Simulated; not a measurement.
Input

```yaml
crystal:
  lattice:
    - [-2.1125, 2.1125, 2.1125]
    - [2.1125, -2.1125, 2.1125]
    - [2.1125, 2.1125, -2.1125]
  atoms:
    - { symbol: Na, position: [0.0, 0.0, 0.0] }
hamiltonian:
  xc: r2scan
  pseudopotentials:
    kind: paw
    paw:
      Na: "pseudopotentials/Na.paw"
basis:
  ecutwfc: 500
  fft_grid_basis: typed
kpoints:
  mp_grid: { grid: [11, 11, 11], shift: [0, 0, 0] }
magnetization:
  spin_polarized: false
scf:
  occupations: { method: fermi_dirac, width: 0.3 }
  lower_state_search: "off"
output:
  stress: true
```

and its output:

```
band count auto-derived: 10 (N_el = 9.0; filled up to band 5; 9 by the electrons, moments and atoms)
Engine: dft, aarch64-unknown-linux-gnu
Pseudopotentials: kind: paw
Pseudopotential: Na, paw, valence charge 9, recommended cutoff 500 eV (meta_gga) 
Functional definition: r2SCAN
  parameter k0 = 0.174
  parameter k1 = 0.065
  parameter a1 = 4.9479
  exchange = r2scan_x(k0 = k0, k1 = k1, a1 = a1)
  correlation = r2scan_c
Crystal: 1 atoms, lattice volume = 37.709 Å³
Basis set: ecut = 500 eV, 959 PW (Γ), exchange–correlation on 108×108×108 points (64 copies of the dense FFT grid, shifted against one another)
Bands: 10, of which v1, the nominal top of the filled ones, is band 5 counted from 1 (4 counted from 0)
Symmetry: 48 space group operations
Space group: Im-3m (ITA 229), of the structure as read, at distance tolerance 3.4e-5 Å
k-points: 56 of 1331
Non-local potential: Na, projectors of the file, l = 0: 3, l = 1: 2, l = 2: 1
PAW form: soft (Blöchl's): semilocal exchange-correlation on the pseudo side does not see the compensation charge
PAW frozen core: Na, regenerated for the run's functional (the file was generated under x = pbe(κ = 0.804, μ = 0.2195149727645171), c = pbe(β = 0.06672455060314922))
PAW one-centre angular grid: Na, 302 points (default); XC on 339 of its mesh's 2595 points in the sphere
Initial density: superposition of atomic densities (neutral atoms: chi_scale 0, normalization atom), corrected by the library's trained network
Initial wavefunctions: pseudopotential atomic-orbital guess
Functional: x = r2scan, c = r2scan; τ floored in thin density (d = 2e-4 eV/Å³)
SCF iter   1: F=-1488.677473 eV  HF=-1488.686147 eV  |F-HF|=8.67e-3  |Δ(HF+E_count)|=         —  Δρ=7.21e-3  dr2=8.70e-3  dr2_τ=1.20e-4  ethr=1.77e-3  ⟨swp⟩=5.0  Hψ=3182  notcnv=0
SCF iter   2: F=-1488.681322 eV  HF=-1488.681272 eV  |F-HF|=5.00e-5  |Δ(HF+E_count)|=   4.88e-3  Δρ=2.37e-3  dr2=1.11e-3  dr2_τ=3.10e-4  ethr=9.67e-5  ⟨swp⟩=2.2  Hψ=1244  notcnv=0
SCF iter   3: F=-1488.681673 eV  HF=-1488.681538 eV  |F-HF|=1.34e-4  |Δ(HF+E_count)|=   2.66e-4  Δρ=6.41e-4  dr2=9.00e-5  dr2_τ=1.91e-5  ethr=1.23e-5  ⟨swp⟩=2.0  Hψ=810  notcnv=0
SCF iter   4: F=-1488.681683 eV  HF=-1488.681682 eV  |F-HF|=1.27e-6  |Δ(HF+E_count)|=   1.44e-4  Δρ=7.65e-5  dr2=2.62e-6  dr2_τ=2.16e-7  ethr=1.00e-6  ⟨swp⟩=2.6  Hψ=739  notcnv=0
SCF iter   5: F=-1488.681684 eV  HF=-1488.681684 eV  |F-HF|=1.93e-7  |Δ(HF+E_count)|=   1.84e-6  Δρ=2.13e-5  dr2=2.69e-7  dr2_τ=1.76e-8  ethr=2.91e-8  ⟨swp⟩=2.2  Hψ=688  notcnv=0
SCF iter   6: F=-1488.681684 eV  HF=-1488.681684 eV  |F-HF|=8.45e-9  |Δ(HF+E_count)|=   1.82e-7  Δρ=5.05e-6  dr2=5.06e-9  dr2_τ=9.17e-10  ethr=1.11e-9  ⟨swp⟩=3.5  Hψ=1351  notcnv=0
SCF 1 converged in 6 iterations: F = -1488.681684 eV  dr2 = 5.06e-9
SCF converged after 6 iterations
Free energy (F): -1488.681684 eV
Harris-Foulkes:  -1488.681684 eV  (|F-HF|=8.45e-9)
Internal energy: -1488.548718 eV  (E = F + TS)
E sigma→0 (E₀):  -1488.615201 eV
Entropy (-TS):   -0.132966 eV (-132.966 meV/atom)
Fermi energy:    1.666619 eV
--- Per-component energies (eV) ---
  E_band       = -252.805145
  E_kinetic    = 120.163560
  E_local      = -1450.553674  (includes V_loc(G=0)·N_el)
  E_nonlocal   = 115.895762
  E_hartree    = 531.770703
  E_xc         = -35.717841
  E_vxc        = -53.762605  (∫ρ·V_xc dr)
  E_paw        = -267.749908  (= ΣΔE_a)
  E_vpaw       = -52.940767  (= ΣTr[D̂ρ^β])
  E_aug_tail   = -0.000001  (compensation charges beyond the density's cutoff)
  E_vtau       = 4.849921  (kinetic-family band-sum trace: ∫τ·v_τ [+ j·A + Jᵃ·Aᵃ] dr)
  E_ewald      = -502.331052
  E_core_change = -0.026267  (= ΣΔE_core)
  E_smearing   = -0.132966  (= −TS)
  E_closure    = -0.000000  (closes the sum)
  Σ components = -1488.681684   (vs F -1488.681684, Δ=0.00e0)
--- Stress (GPa, compression-positive) ---
        0.138321       0.000000       0.000000
        0.000000       0.138321       0.000000
        0.000000      -0.000000       0.138321
  P = ⅓ Tr σ = 0.1383 GPa (1.383 kbar)
```

Launched by

```sh
dft run input.yaml --threads 2 --pin off --max-ram 5120MiB --backend cpu --events-out ev --progress --plain --runs-dir out
```

On 2 threads of Arm Neoverse V2 (shared host) this took about 1.3 s of wall time and 2.4 s of CPU time, with 0.35 GiB at the peak.
